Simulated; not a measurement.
Theory: DFT PBE, scalar-relativistic, plane waves, PAW. Settings: cutoff 420 eV, Γ-centred meshes spaced at most about 0.3 Å⁻¹ (2π included), Gaussian smearing. No spin polarisation in the final relaxations.

The zero of energy is the elements' standard structures at the same level (O₂ as a molecule); no fitted shifts are applied. The references include grey tin.

A relaxed structure of HfSn2O6 has 11.25 Å³/atom, −2.010 eV/atom against the elements, a gap of 0.48 eV on its mesh:

```cif
data_structure
_symmetry_space_group_name_H-M 'I4/mmm'
_symmetry_Int_Tables_number 139
_cell_length_a 3.6281
_cell_length_b 3.6281
_cell_length_c 15.3892
_cell_angle_alpha 90.000
_cell_angle_beta 90.000
_cell_angle_gamma 90.000
_cell_volume 202.57
loop_
_atom_site_label
_atom_site_type_symbol
_atom_site_symmetry_multiplicity
_atom_site_Wyckoff_symbol
_atom_site_fract_x
_atom_site_fract_y
_atom_site_fract_z
_atom_site_occupancy
Hf1 Hf 2 a 0.00000 0.00000 0.00000 1
Sn1 Sn 4 e 0.50000 0.50000 0.16651 1
O1 O 4 d 0.00000 0.50000 0.25000 1
O2 O 8 g 0.50000 0.00000 0.41725 1
```

Q: Si takes the place of Sn on the same sites, and the cell is relaxed. What changes?

A: HfSi2O6 has a = 3.370 Å, c = 14.470 Å: 9.13 Å³/atom, −1.990 eV/atom against the elements, a gap of 0.38 eV on its mesh. The volume per atom changes by -18.9 % and the formation energy by +0.020 eV/atom (from unrounded values). The gap narrows by 0.10 eV. Covalent radii: Sn 1.39 Å, Si 1.11 Å; electronegativities 1.96 and 1.90. The cell follows the size of the atom. Hf is surrounded by 8 O at 2.15 Å; around Si lie 8 O at 2.03–2.04 Å; O on a site of symmetry 2mm is surrounded by 2 Si at 2.03 Å, 2 Hf at 2.15 Å, 5 O at 2.29–2.38 Å and 1 O at 2.66 Å; O on a site of symmetry -4m2 has 4 Si at 2.04 Å and 6 O at 2.29–2.38 Å.

Space group I4/mmm (No. 139). a = 3.370 Å, b = 3.370 Å, c = 14.470 Å, α = 90.00°, β = 90.00°, γ = 90.00°
```tsv
atom	site	symmetry	x	y	z
Hf	2a	4/mmm	0.0000	0.0000	0.0000
Si	4e	4mm	0.0000	0.0000	0.3295
O	8g	2mm.	0.0000	0.5000	0.4079
O	4d	-4m2	0.5000	0.0000	0.2500
```

The two cells were relaxed from separate starts that ended on the same group and sites; neither need be the stable form of its compound. These runs have no spin–orbit coupling, which can matter for Hf. Kohn–Sham gaps at this level usually fall short of measured ones. Cells relaxed within their symmetry can be saddle points.

Time and hardware: of two of the runs behind this (PBE cell relaxation; inputs of 9 atoms), the shorter needed 2.4 min of wall time and the longer 6.1 min, on one thread of Intel Xeon at 2.7 GHz. Launch command: `dft run input.yaml --threads 1 --pin off --max-ram 2560MiB --backend cpu --events-out ev --progress --plain --runs-dir out`. The hosts were shared with other jobs. The program was a development build.
